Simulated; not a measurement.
**An added Zn started as a split pair with a Ga atom in chalcopyrite CuGaSe2, 65 atoms, charge +2**

Method: DFT, PBEsol, PAW, plane waves.

Command:

```sh
dft run in.yaml --threads 8 --pin off --max-ram 118750MiB --runs-dir r --events-out ev --progress --plain --backend cuda --devices 0, --max-vram 170GiB
```

The input less its lattice and atoms:

```yaml
crystal:
  symmetry: { detect: false }
kpoints:
  mp_grid: { grid: [1, 1, 1], shift: [0.25, 0.25, 0.25] }
hamiltonian:
  xc: pbesol
total_charge: 2
scf:
  occupations: { method: fermi_dirac, width: 0.01 }
relax:
  f_tol: 0.03
  max_steps: 80
  escape_saddle: false
  adjacent_minimum: "off"
output:
  forces: true
  eigenvalues: true
  populations: true
  charged_corrections: { epsilon: 11 }
```

Start:

```xyz
65
Lattice="11.1397 -0.0001 0.0000 -0.0001 11.1397 0.0000 0.0000 0.0000 11.0709" Properties=species:S:1:pos:R:3 pbc="T T T"
Cu   11.1163   11.1310   11.0537
Cu    0.0097    5.5386   11.0639
Cu    5.5637   11.1136    0.0008
Cu    5.5791    5.5779   11.0507
Cu    0.0279    2.8029    2.7890
Cu    0.0194    8.3798    2.7383
Cu    5.5649    2.7874    2.8118
Cu    5.5887    8.3507    2.7861
Cu    2.7850   11.1168    8.2806
Cu    2.7883    5.5578    8.2977
Cu    8.3542    0.0365    8.3237
Cu    8.3548    5.5565    8.2859
Cu    2.7664    2.7746    5.5426
Cu    2.7639    8.3516    5.5355
Cu    8.3650    2.7492    5.5046
Cu    8.3560    8.3765    5.5293
Ga   11.1304    0.0040    5.5172
Ga    0.0254    5.5804    5.5212
Ga    5.5636   11.1203    5.5169
Ga    4.5883    4.6360    5.5421
Ga    2.7941    0.0014    2.7653
Ga    2.7696    5.5858    2.7493
Ga    8.3462    0.0365    2.7830
Ga    8.2970    5.5706    2.7784
Ga    2.7718    2.7667   11.0260
Ga    2.7894    8.3693    0.0255
Ga    8.3555    2.7596    0.0137
Ga    8.3552    8.2798    0.0221
Ga    0.0210    2.7936    8.2782
Ga    0.0079    8.3188    8.3233
Ga    5.5680    2.7963    8.2825
Ga    5.5679    8.3738    8.3190
Se    1.3342    1.4093    1.3822
Se    1.3410    6.9621    1.3699
Se    6.9307    1.3729    1.3783
Se    6.9070    6.9481    1.4081
Se    1.4385    1.3664    6.9065
Se    1.4319    6.9709    6.9195
Se    7.0069    1.3717    6.9135
Se    7.0600    6.9883    6.9076
Se    4.2259    4.1561    1.3886
Se    4.2413    9.7690    1.4040
Se    9.7992    4.1727    1.3884
Se    9.8035    9.7472    1.4288
Se    4.1920    1.4023    4.1248
Se    4.1619    7.0247    4.1255
Se    9.7488    1.4210    4.1538
Se    9.7714    6.9944    4.1575
Se    1.4095    4.1355    4.1400
Se    1.4049    9.7108    4.1592
Se    6.9627    4.1857    4.1652
Se    6.9529    9.6922    4.1661
Se    4.1674    1.3553    9.6769
Se    4.1769    6.8956    9.6743
Se    9.7764    1.3616    9.6718
Se    9.7215    6.8918    9.6879
Se    4.1123    4.2136    6.9400
Se    4.1318    9.7410    6.8904
Se    9.6937    4.2059    6.9367
Se    9.7192    9.7631    6.9368
Se    1.4230    4.2186    9.7080
Se    1.3802    9.7687    9.6771
Se    6.9618    4.2183    9.6900
Se    6.9729    9.8000    9.6958
Zn    6.5348    6.5097    5.5387
```

Steps:

```tsv
step	energy less the first (eV)	largest force component (eV/Å)
start	0.000	46.423
1	-17.757	10.731
2	-21.169	3.460
3	-22.077	1.207
4	-22.263	0.698
5	-22.412	0.206
6	-22.442	0.047
7	-22.443	0.025
```

A structure on the way, about -21.17 eV from the start:

```
Cu Ga Se Zn
1.0
    11.13973   -0.00011   -0.00002
    -0.00011   11.13973   -0.00002
    -0.00002   -0.00002   11.07085
Cu Ga Se Zn
16 16 32 1
Direct
  0.99830 0.99952 0.99900
  0.99979 0.49750 0.99989
  0.49910 0.99773 0.00557
  0.50039 0.50083 0.99706
  0.00305 0.25000 0.24999
  0.99971 0.75277 0.24803
  0.49866 0.25428 0.25550
  0.50149 0.74519 0.25481
  0.25038 0.99974 0.74865
  0.24819 0.50166 0.75177
  0.75017 0.00120 0.75233
  0.75318 0.49710 0.75089
  0.24865 0.25112 0.49774
  0.24780 0.74903 0.50057
  0.75217 0.24724 0.49936
  0.75092 0.75232 0.49977
  0.00033 0.00040 0.49911
  0.99982 0.50154 0.50028
  0.50005 0.99815 0.50106
  0.41779 0.41790 0.46744
  0.24961 0.99952 0.25024
  0.24621 0.49990 0.24106
  0.75049 0.00267 0.24999
  0.75041 0.50210 0.24517
  0.24952 0.24785 0.99813
  0.24944 0.75163 0.00107
  0.75068 0.24742 0.00128
  0.75179 0.74844 0.00101
  0.00088 0.24990 0.74969
  0.00039 0.75057 0.75260
  0.50499 0.24404 0.75418
  0.49860 0.75687 0.75462
  0.12079 0.12325 0.12376
  0.11701 0.62666 0.12200
  0.61959 0.12663 0.12776
  0.61971 0.62420 0.12319
  0.12963 0.12510 0.62350
  0.12728 0.62583 0.62578
  0.63028 0.12295 0.62434
  0.63884 0.63498 0.64271
  0.37948 0.37426 0.12280
  0.37981 0.87173 0.13016
  0.87981 0.37277 0.12523
  0.87877 0.87619 0.12650
  0.37638 0.12639 0.37495
  0.37075 0.62295 0.37685
  0.87606 0.12890 0.37472
  0.87521 0.62880 0.37457
  0.12455 0.37316 0.37266
  0.12498 0.87029 0.37493
  0.62823 0.37636 0.37831
  0.62482 0.87137 0.37542
  0.37504 0.11784 0.87685
  0.37500 0.62186 0.87423
  0.87589 0.12074 0.87435
  0.87515 0.61974 0.87589
  0.36412 0.36794 0.64437
  0.36952 0.87409 0.62342
  0.87179 0.37475 0.62496
  0.87261 0.87664 0.62562
  0.12570 0.37817 0.87662
  0.12519 0.87995 0.87498
  0.62595 0.37822 0.87576
  0.62526 0.88155 0.87940
  0.58226 0.58078 0.47267
```

End:

```
Cu Ga Se Zn
1.0
    11.13973   -0.00011   -0.00002
    -0.00011   11.13973   -0.00002
    -0.00002   -0.00002   11.07085
Cu Ga Se Zn
16 16 32 1
Direct
  0.99924 0.99945 0.00050
  0.00013 0.49917 0.99490
  0.50052 0.00051 0.01564
  0.49936 0.49935 0.99990
  0.00121 0.24341 0.25154
  0.99735 0.75514 0.25279
  0.49816 0.26662 0.26747
  0.50235 0.73291 0.26349
  0.25209 0.00150 0.74824
  0.24546 0.50662 0.75732
  0.75090 0.99738 0.75100
  0.75606 0.49434 0.75628
  0.25084 0.25940 0.50072
  0.24779 0.75007 0.50378
  0.75285 0.24963 0.50550
  0.74792 0.74676 0.50483
  0.00192 0.00039 0.50280
  0.00040 0.50062 0.50234
  0.50101 0.99870 0.50470
  0.41465 0.39774 0.42948
  0.25099 0.99562 0.24891
  0.23509 0.50296 0.23191
  0.74849 0.00387 0.25133
  0.76500 0.50118 0.23449
  0.25106 0.24404 0.99917
  0.25143 0.75347 0.99874
  0.74779 0.24824 0.99997
  0.74980 0.75464 0.99969
  0.00111 0.24823 0.75233
  0.99971 0.75205 0.75291
  0.50152 0.24210 0.75501
  0.50275 0.75612 0.75416
  0.12240 0.12012 0.12499
  0.11072 0.63251 0.11680
  0.61570 0.13399 0.13504
  0.62293 0.62158 0.12271
  0.13086 0.12717 0.62420
  0.12728 0.62527 0.62720
  0.63047 0.12353 0.62600
  0.63147 0.62597 0.64137
  0.37554 0.37614 0.12416
  0.38313 0.86516 0.13427
  0.88689 0.36774 0.11904
  0.87596 0.87862 0.12701
  0.37378 0.12518 0.37787
  0.36150 0.61300 0.37844
  0.87463 0.12801 0.37820
  0.87492 0.62887 0.37511
  0.12238 0.37217 0.36991
  0.12571 0.87000 0.37615
  0.64082 0.38644 0.38155
  0.62451 0.87094 0.37662
  0.37672 0.11288 0.87989
  0.37621 0.62321 0.87630
  0.87341 0.11907 0.87548
  0.87362 0.62322 0.87640
  0.37069 0.37484 0.64106
  0.37105 0.87288 0.62488
  0.87352 0.37423 0.62711
  0.87215 0.87430 0.62458
  0.12737 0.37580 0.87632
  0.12613 0.88207 0.87435
  0.62397 0.37718 0.87580
  0.62321 0.88574 0.88163
  0.58380 0.60111 0.43483
```

Self-consistency was reached.

Time: 10 s of wall time on one NVIDIA GB200 with 8 processor threads, on a host shared with other runs; peak host memory 2.2 GiB.

How much energy did the relaxation gain, and which atom moved most?

22.44 eV in 7 steps, from a start with small random displacements (neighbours that lie too close to an added atom are first pushed off); atom 20 (Ga) moved 0.81 Å, the median atom 0.06 Å (drift of the whole cell removed).

The one k point has no symmetry partners, which can distort the end along one axis.
